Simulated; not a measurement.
Theory: DFT PBE, scalar-relativistic, plane waves, PAW. Several structures of Sn₃F were relaxed, and the powder pattern of one of them was computed from 10° to 70° in 2θ (λ = 1.5406 Å; lines under 1 % are left out).

Cu Kα1 powder pattern (kinematic, no thermal factors).
2θ (°) (relative intensity): 21.18 (32), 30.13 (100), 37.13 (16), 43.14 (74), 48.53 (7), 53.52 (26), 58.20 (9), 62.65 (12), 66.93 (4)

Problem. Which structure gives it?
1.

```
Sn F
1.0
     5.20094    0.00000    0.00000
    -2.60047    4.50415    0.00000
     0.00000    0.00000    7.95328
Sn F
6 2
Cartesian
  0.0000 0.0000 1.9883
  0.0000 0.0000 5.9650
  0.0000 3.0028 4.3516
  2.6005 1.5014 0.3749
  0.0000 3.0028 7.5783
  2.6005 1.5014 3.6017
  0.0000 3.0028 1.9883
  2.6005 1.5014 5.9650
```

2.

```
Sn F
1.0
     0.00000    3.57934    3.57934
     3.57934    0.00000    3.57934
     3.57934    3.57934    0.00000
Sn F
3 1
Direct
  0.50000 0.50000 0.50000
  0.25000 0.25000 0.25000
  0.75000 0.75000 0.75000
  0.00000 0.00000 0.00000
```

3.

```
Sn F
1.0
    -2.96338    2.96338    2.96338
     2.96338   -2.96338    2.96338
     2.96338    2.96338   -2.96338
Sn F
3 1
Direct
  0.00000 0.50000 0.50000
  0.50000 0.00000 0.50000
  0.50000 0.50000 0.00000
  0.00000 0.00000 0.00000
```

Solution. 3. Its strongest line, at 2θ = 30.13°, has d = λ/(2 sin θ) = 2.963 Å and is the (2 0 0) reflection of the conventional Im-3m cell with a = 5.927 Å. The others have their strongest lines at 34.5° (1); 35.4° (2).

The cells needn't be stable.
